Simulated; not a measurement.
Two states of CoBiO

```
CELL_PARAMETERS angstrom
3.54442 -0.00644 0.01287
-0.00644 3.43560 -0.00563
0.02662 -0.01165 7.42053
ATOMIC_POSITIONS crystal
Bi 0.97340 0.45832 0.16552
Bi 0.45330 0.00136 0.84745
O 0.02608 0.02194 0.99547
O 0.49302 0.55096 0.01294
Co 0.03040 0.51578 0.65364
Co 0.48381 0.03774 0.35683
```

Method: PBE, with U_eff = 3.35 eV on Co d (all-electron-ortho-atomic projectors); PAW, plane waves to 420 eV, 5×5×3 (shifted by 0.5, 0.5, 0 steps) mesh, fermi-dirac occupations (width 0.1 eV), atoms fixed.

State A: Co5 up, Co6 down (collinear spin). State B: Co5 up, Co6 up (collinear spin).

Problem. Compare the two self-consistent states.

Solution. They are level within 1 meV an atom.

```
state  free energy (meV/atom)  largest moment in a small sphere (μB)  net moment (μB/cell)  gap on mesh (eV)  pressure (GPa)  largest force (eV/Å)
    A                     0.8                                   1.93                  0.01             metal            48.2                 11.07
    B                     0.0                                   1.92                  3.93             metal            48.2                 11.05
```

Origin: a cell with some sites substituted, so it need not be a known compound. Caveats: another magnetic order, which this cell may not hold, can open a gap; the k mesh is coarse if the cell is a metal; atoms or cell far from equilibrium.

Run times: of two timed runs behind this (inputs of 6 atoms), the shorter took 2.5 min of wall time and the longer 5.1 min, on one thread (processor not recorded). The program was a development build.
